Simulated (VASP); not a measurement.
# Re (Im-3m) in VASP: single point with PBE

Aim: the single point of Re with PBE.

Program: VASP 6.6.1. These are calculated values, not measurements. Logs are shortened: lines on timing, memory, paths and dates and some standing lists are left out, and cuts for length are marked.

### 1 The crystal as given

The structure is cubic, space group Im-3m (No. 229). The conventional cell has a = 3.114 Å, b = 3.114 Å, c = 3.114 Å, α = 90.00°, β = 90.00°, γ = 90.00°. Re (site symmetry m-3m) has 8 Re at 2.70 Å as nearest neighbours.

This isn't the form of Re at room conditions, which is hcp.

### 2 Single point, PBE

File INCAR:

```
SYSTEM = Re
  PREC = Accurate
  ENCUT = 520
  EDIFF = 1E-6
  ISMEAR = -1
  SIGMA = 0.05
  LREAL = .False.
  LASPH = .True.
  NELM = 100
  ALGO = Normal
  ISIF = 2
  LWAVE = .False.
  LCHARG = .False.
  GGA = PE
  NBANDS = 10
```

File KPOINTS:

```
Automatic mesh
0
Gamma
  15 15 15
  0 0 0
```

File POSCAR:

```
Re
1.0
   -1.5570251254      1.5570251254      1.5570251254
    1.5570251254     -1.5570251254      1.5570251254
    1.5570251254      1.5570251254     -1.5570251254
Re
1
Direct
    0.0000000000      0.0000000000      0.0000000000
```

Potentials or basis: VASP PAW PBE potentials, release 64 (Re).

Started as:

```sh
> cat potpaw_PBE.64/Re/POTCAR > POTCAR
> mpirun -np 1 vasp_std > vasp.out
```

OUTCAR:

```text
SYSTEM = Re
   PREC = Accurate
   ENCUT = 520
   EDIFF = 1E-6
   ISMEAR = -1
   LREAL = .False.
   LASPH = .True.
   NELM = 100
   ISIF = 2
   GGA = PE

 ion  position               nearest neighbor table
   1  0.000  0.000  0.000-

  LATTYP: Found a body centered cubic cell.
 ALAT       =     3.1140502508

  Lattice vectors:

 A1 = (  -1.5570251254,   1.5570251254,   1.5570251254)
 A2 = (   1.5570251254,  -1.5570251254,   1.5570251254)
 A3 = (   1.5570251254,   1.5570251254,  -1.5570251254)

Analysis of symmetry for initial positions (statically):
=====================================================================
 Subroutine PRICEL returns:
 Original cell was already a primitive cell.

 Routine SETGRP: Setting up the symmetry group for a
 body centered cubic supercell.

 Subroutine GETGRP returns: Found 48 space group operations
 (whereof 48 operations were pure point group operations)
 out of a pool of 48 trial point group operations.

The static configuration has the point symmetry O_h .

Analysis of symmetry for dynamics (positions and initial velocities):
=====================================================================
 Subroutine PRICEL returns:
 Original cell was already a primitive cell.

 Routine SETGRP: Setting up the symmetry group for a
 body centered cubic supercell.

 Subroutine GETGRP returns: Found 48 space group operations
 (whereof 48 operations were pure point group operations)
 out of a pool of 48 trial point group operations.

The dynamic configuration has the point symmetry O_h .

 Subroutine INISYM returns: Found 48 space group operations
 (whereof 48 operations are pure point group operations),
 and found     1 'primitive' translations

----------------------------------------------------------------------------------------

                                     Primitive cell

  volume of cell :      15.0990

  direct lattice vectors                    reciprocal lattice vectors
    -1.557025125  1.557025125  1.557025125     0.000000000  0.321125197  0.321125197
     1.557025125 -1.557025125  1.557025125     0.321125197  0.000000000  0.321125197
     1.557025125  1.557025125 -1.557025125     0.321125197  0.321125197  0.000000000

  length of vectors
     2.696846626  2.696846626  2.696846626     0.454139609  0.454139609  0.454139609

  position of ions in fractional coordinates (direct lattice)
     0.000000000  0.000000000  0.000000000

  ion indices of the primitive-cell ions
   primitive index   ion index
                 1           1

----------------------------------------------------------------------------------------

 KPOINTS: Automatic mesh

Automatic generation of k-mesh.
 Grid dimensions read from file:
 generate k-points for:   15   15   15

 Generating k-lattice:

  Cartesian coordinates                     Fractional coordinates (reciprocal lattice)
     0.000000000  0.021408346  0.021408346     0.066666667  0.000000000  0.000000000
     0.021408346  0.000000000  0.021408346     0.000000000  0.066666667  0.000000000
     0.021408346  0.021408346  0.000000000     0.000000000  0.000000000  0.066666667

  Length of vectors
     0.030275974  0.030275974  0.030275974

  Shift w.r.t. Gamma in fractional coordinates (k-lattice)
     0.000000000  0.000000000  0.000000000

 Subroutine IBZKPT returns following result:
 ===========================================

 Found    120 irreducible k-points:

 Following reciprocal coordinates:
            Coordinates               Weight
  0.000000  0.000000  0.000000      1.000000
  0.066667  0.000000  0.000000     12.000000
  0.133333  0.000000  0.000000     12.000000
  0.200000  0.000000  0.000000     12.000000
  0.266667  0.000000  0.000000     12.000000
  0.333333  0.000000  0.000000     12.000000
[... 16 lines left out ...]
  0.333333  0.200000  0.000000     48.000000
  0.400000  0.200000 -0.000000     24.000000
 [... further k-points ...]
   k-points           NKPTS =    120   k-points in BZ     NKDIM =    120   number of bands    NBANDS=     10
   number of dos      NEDOS =    301   number of ions     NIONS =      1
   total plane-waves  NPLWV =   8000
   dimension x,y,z NGX =    20 NGY =   20 NGZ =   20
   dimension x,y,z NGXF=    40 NGYF=   40 NGZF=   40
   ions per type =               1
   NGX,Y,Z   is equivalent  to a cutoff of  12.33, 12.33, 12.33 a.u.
   NGXF,Y,Z  is equivalent  to a cutoff of  24.66, 24.66, 24.66 a.u.
 SYSTEM =  Re
   PREC   = accura    normal or accurate (medium, high low for compatibility)
   ISTART =      0    job   : 0-new  1-cont  2-samecut
   ICHARG =      2    charge: 1-file 2-atom 10-const
   ISPIN  =      1    spin polarized calculation?
   LNONCOLLINEAR =      F non collinear calculations
   LSORBIT =      F    spin-orbit coupling
   LASPH  =      T    aspherical Exc in radial PAW
   ENCUT  =  520.0 eV  38.22 Ry    6.18 a.u.   5.01  5.01  5.01*2*pi/ulx,y,z
   NELM   =    100;   NELMIN=  2; NELMDL= -5     # of ELM steps
   EDIFF  = 0.1E-05   stopping-criterion for ELM
   LREAL  =      F    real-space projection
   EDIFFG = 0.1E-04   stopping-criterion for IOM
   NSW    =      0    number of steps for IOM
   IBRION =     -1    ionic relax: 0-MD 1-quasi-New 2-CG
   NFREE  =      0    steps in history (QN), initial steepest desc. (CG)
   ISIF   =      2    stress and relaxation
   ISYM   =      2    0-nonsym 1-usesym 2-fastsym
   POTIM  = 0.5000    time-step for ionic-motion
   TEBEG  =    0.0;   TEEND  =   0.0 temperature during run
   PSTRESS=    0.0 pullay stress
   NELECT =       7.0000    total number of electrons
   NUPDOWN=      -1.0000    fix difference up-down
   EMIN   =  10.00;   EMAX   =-10.00  energy-range for DOS
   EFERMI =   0.00;   METHOD = LEGACY
   ISMEAR =    -1;   SIGMA  =   0.05  broadening in eV -4-tet -1-fermi 0-gaus
   EFERMI_NEDOS =   21; number of points for ismear=-14 and -15
   IALGO  =     38    algorithm
   IMIX   =      4    mixing-type and parameters
     AMIX     =   0.40;   BMIX     =  1.00
     AMIX_MAG =   1.60;   BMIX_MAG =  1.00
  volume/ion in A,a.u.               =      15.10       101.89
  Fermi-wavevector in a.u.,A,eV,Ry     =   1.267045  2.394367 21.842820  1.605402
  Thomas-Fermi vector in A             =   2.400213
   LORBIT       =      0    0 simple, 1 ext, 2 COOP (PROOUT), +10 PAW based schemes
   GGA     = PE    functional components
   LHFCALC =     F    Hartree Fock is set to
   AEXX    =    0.0000 exact exchange contribution
   IVDW    =     0    specifies the selected vdW correction
   LEPSILON=     F    determine dielectric tensor
   LRPA    =     F    only Hartree local field effects (RPA)
 non-spin polarized calculation
  energy-cutoff  :      520.00
  volume of cell :       15.10
 maximum number of plane-waves:       420
   NGX =  9   NGY =  9   NGZ =  9

 number of electron       7.0000000 magnetization

 Free energy of the ion-electron system (eV)
  ---------------------------------------------------
  ext. energy  EPLUGINS =         0.00000000
  ---------------------------------------------------
  free energy    TOTEN  =       -12.10254172 eV

  energy without entropy =      -12.09058735  energy(sigma->0) =      -12.09656454

 E-fermi :   8.4789     XC(G=0): -13.5892

 val. band max:        8.4750604558   @ k =  -0.2667   0.2667   0.2000
 cond. band min:       8.5144181940   @ k =   0.2000   0.0667  -0.0000
 fundamental gap:      0.0393577382
 Fermi energy:         8.4788888614

 k-point     1 :       0.0000    0.0000    0.0000
  band No.  band energies     occupation
      1      -2.1088      2.00000
      2       5.8447      2.00000
      3       5.8447      2.00000
      4       5.8447      2.00000
      5       9.2233      0.00000
      6       9.2233      0.00000
      7      23.9886      0.00000
      8      23.9886      0.00000
      9      23.9886      0.00000
     10      35.7756      0.00000

 k-point     2 :       0.0667    0.0000    0.0000
  band No.  band energies     occupation
      1      -1.8967      2.00000
      2       5.7266      2.00000
      3       5.8253      2.00000
      4       6.0483      2.00000
      5       9.0485      0.00002
      6       9.2291      0.00000
      7      24.1494      0.00000
      8      24.3450      0.00000
      9      24.4276      0.00000
     10      33.9111      0.00000

 k-point     3 :       0.1333    0.0000    0.0000
  band No.  band energies     occupation
      1      -1.2923      2.00000
      2       5.4083      2.00000
      3       5.7259      2.00000
      4       6.6491      2.00000
      5       8.7126      0.01848
      6       9.2567      0.00000
      7      24.4711      0.00000
      8      25.3728      0.00000
      9      25.3952      0.00000
     10      31.7359      0.00000

 k-point     4 :       0.2000    0.0000    0.0000
  band No.  band energies     occupation
      1      -0.4095      2.00000
      2       4.9751      2.00000
      3       5.5220      2.00000
      4       7.6135      2.00000
      5       8.5550      0.35799
      6       9.3277      0.00000
      7      24.3833      0.00000
      8      25.6694      0.00000
      9      26.9683      0.00000
     10      30.7316      0.00000

 k-point     5 :       0.2667    0.0000    0.0000
  band No.  band energies     occupation
      1       0.4994      2.00000
      2       4.5204      2.00000
      3       5.4560      2.00000
      4       8.6829      0.03327
      5       8.8770      0.00070
      6       9.4572      0.00000
      7      23.4391      0.00000
      8      24.1617      0.00000
      9      28.9972      0.00000
     10      31.4447      0.00000

 k-point     6 :       0.3333    0.0000    0.0000
  band No.  band energies     occupation
      1       1.0623      2.00000
      2       4.1203      2.00000
      3       5.9681      2.00000
      4       8.9602      0.00013
      5       9.6368      0.00000
      6      10.3222      0.00000
      7      21.8899      0.00000
      8      22.1591      0.00000
      9      29.3046      0.00000
     10      31.2961      0.00000
[... 183 lines left out ...]
 k-point    21 :       0.2000    0.2000    0.0000
  band No.  band energies     occupation
      1       1.8415      2.00000
      2       4.3043      2.00000
      3       4.7754      2.00000
      4       8.4221      1.51381
      5       9.9322      0.00000
      6      11.3495      0.00000
      7      21.5126      0.00000
      8      24.1811      0.00000
      9      26.1220      0.00000
     10      28.5114      0.00000

 k-point    22 :       0.2667    0.2000   -0.0000
  band No.  band energies     occupation
      1       2.2833      2.00000
      2       4.0865      2.00000
      3       5.1444      2.00000
      4       8.7104      0.01931
      5      10.0023      0.00000
      6      13.0583      0.00000
      7      19.5744      0.00000
      8      22.8872      0.00000
      9      25.0797      0.00000
     10      29.6224      0.00000

 k-point    23 :       0.3333    0.2000    0.0000
  band No.  band energies     occupation
      1       2.3368      2.00000
      2       3.9902      2.00000
      3       5.7465      2.00000
      4       8.9702      0.00011
      5      10.1647      0.00000
      6      14.6132      0.00000
      7      17.7439      0.00000
      8      21.7088      0.00000
      9      24.5747      0.00000
     10      30.8424      0.00000

 k-point    24 :       0.4000    0.2000   -0.0000
  band No.  band energies     occupation
      1       2.3143      2.00000
      2       3.9634      2.00000
      3       6.0332      2.00000
      4       9.0190      0.00004
      5      10.3538      0.00000
      6      15.4124      0.00000
      7      16.8345      0.00000
      8      21.1877      0.00000
      9      24.4146      0.00000
     10      31.6460      0.00000

 [... further k-points ...]

------------------------ aborting loop because EDIFF is reached ----------------------------------------

  FORCE on cell =-STRESS in cart. coord.  units (eV):
  Direction    XX          YY          ZZ          XY          YZ          ZX
  --------------------------------------------------------------------------------------
  -------------------------------------------------------------------------------------
  Total       -0.0475335     -0.0475335     -0.0475335      0.0000000      0.0000000      0.0000000
  in kB       -5.0438695     -5.0438695     -5.0438695      0.0000000      0.0000000      0.0000000
  external PRESSURE =      -5.0438695 kB  Pullay stress =       0.0000000 kB

 VOLUME and BASIS-vectors are now :
 -----------------------------------------------------------------------------
  energy-cutoff  :      520.00
  volume of cell :       15.10
      direct lattice vectors                 reciprocal lattice vectors
    -1.557025125  1.557025125  1.557025125     0.000000000  0.321125197  0.321125197
     1.557025125 -1.557025125  1.557025125     0.321125197  0.000000000  0.321125197
     1.557025125  1.557025125 -1.557025125     0.321125197  0.321125197  0.000000000

 POSITION                                       TOTAL-FORCE (eV/Angst)
 -----------------------------------------------------------------------------------
      0.00000      0.00000      0.00000         0.000000     -0.000000      0.000000
 -----------------------------------------------------------------------------------
    total drift:                                0.000000      0.000000      0.000000

  FREE ENERGIE OF THE ION-ELECTRON SYSTEM (eV)
  ---------------------------------------------------
  free  energy   TOTEN  =       -12.1025417215 eV

  energy  without entropy=      -12.0905873531  energy(sigma->0) =      -12.09656454
```

It took 16 s on 1 thread of Intel Xeon Platinum 8259CL at 2.50GHz (Skylake/Cascade Lake), shared host; peak memory 0.13 GiB.

What came out:

```
Free energy            : -12.1025 eV
Pressure               : -0.5 GPa
Band gap on the k mesh : none (metal or under the smearing width)
```

The run has no spin-orbit coupling, so splittings on Re are missing.
